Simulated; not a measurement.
EuF₂ in the MoSi2-type structure

The computed numbers are results of PBE, scalar-relativistic (collinear spin) in a plane-wave PAW code at 420 eV, 14×14×14 k-mesh, Gaussian smearing of 0.05 eV; PAW files: the program's generated set soft_2.

```xyz
3
Lattice="-1.6978 1.6978 3.7284 1.6978 -1.6978 3.7284 1.6978 1.6978 -3.7284" Properties=species:S:1:pos:R:3 pbc="T T T"
Eu    0.0000    0.0000    0.0000
F     0.0000    0.0000    2.5429
F     0.0000    0.0000    4.9139
```

This is a trial structure; measured cells of the compound in the Crystallography Open Database are in space group Fm-3m.

The geometry is fixed. Moments are started on Eu in several ways. q is the propagation vector of an order in a doubled cell, in units of this cell's reciprocal vectors; doubled cells take an equivalent mesh or are counted from a ferromagnetic run in the same cell, unless said otherwise. Energies count from the first row, the state in which the cell was relaxed.

The starts:
- ferromagnetic
- no spin polarisation
- antiparallel, q = (0, 0, 1/2)
- antiparallel, q = (0, 1/2, 0)
- antiparallel, q = (1/2, 1/2, 1/2)

Problem. Which start ends lowest?

Solution. Lowest, alike within 0.5 meV/atom: ferromagnetic; antiparallel, q = (1/2, 1/2, 1/2).

```json
{"start": "ferromagnetic", "largest typed moment (μB)": "7.00", "ΔE (meV/atom)": "0.0", "gap on the mesh (eV)": "metal", "P (GPa)": "0.0", "final spin moments (μB)": "Eu 6.72"}
{"start": "no spin polarisation", "largest typed moment (μB)": "0.00", "ΔE (meV/atom)": "2451.4", "gap on the mesh (eV)": "metal", "P (GPa)": "-6.0", "final spin moments (μB)": "none"}
{"start": "antiparallel, q = (0, 0, 1/2)", "largest typed moment (μB)": "7.00", "ΔE (meV/atom)": "15.5", "gap on the mesh (eV)": "metal", "P (GPa)": "0.5", "final spin moments (μB)": "Eu 6.71, -6.71"}
{"start": "antiparallel, q = (0, 1/2, 0)", "largest typed moment (μB)": "7.00", "ΔE (meV/atom)": "10.4", "gap on the mesh (eV)": "metal", "P (GPa)": "0.3", "final spin moments (μB)": "Eu 6.72, -6.72"}
{"start": "antiparallel, q = (1/2, 1/2, 1/2)", "largest typed moment (μB)": "7.00", "ΔE (meV/atom)": "0.4", "gap on the mesh (eV)": "metal", "P (GPa)": "0.0", "final spin moments (μB)": "Eu 6.72, -6.72"}
```

The program noted a lower state or an instability beside: antiparallel, q = (0, 0, 1/2); antiparallel, q = (0, 1/2, 0). The lower rows of the table may be what it saw.

The row without spin polarisation prices the pairing of the open shell's electrons, not a magnetic ordering energy.

Only orders that fit these small cells were tried, so the real crystal's order may be another.

Hund's first rule gives Eu²⁺ with 7 f electrons 7 unpaired spins, a spin moment of 7 μB; the run has 6.72 μB on Eu (atomic spheres) and 6.93 f electrons on orthogonalised orbitals. The moment is close to the ion's, so in this run the shell is localised and nearly fully polarised.

Without a U or exact exchange the f states pile up at the Fermi level, so the metal found here may be the functional's error. Spin–orbit coupling is left out. Site moments are of spin, integrated over atomic spheres.

The open shells may stand above their lowest state.

Run times: 7 of the runs behind this (inputs of 3 to 6 atoms) needed 9.3 s to 2.8 min of wall time each (median 53 s), on 2 threads of Arm Neoverse V2. Among them: PBE single point (5 runs, 3 to 6 atoms), 9.3 to 95 s each; PBE cell relaxation (3 atoms), 2.8 min. Launch command: `dft run input.yaml --threads 2 --pin off --max-ram 2662MiB --backend cpu --events-out ev --progress --plain --runs-dir out`. The times give a sense of scale, and aren't a controlled comparison. The hosts were shared, so the times are rough. The program was a development build.
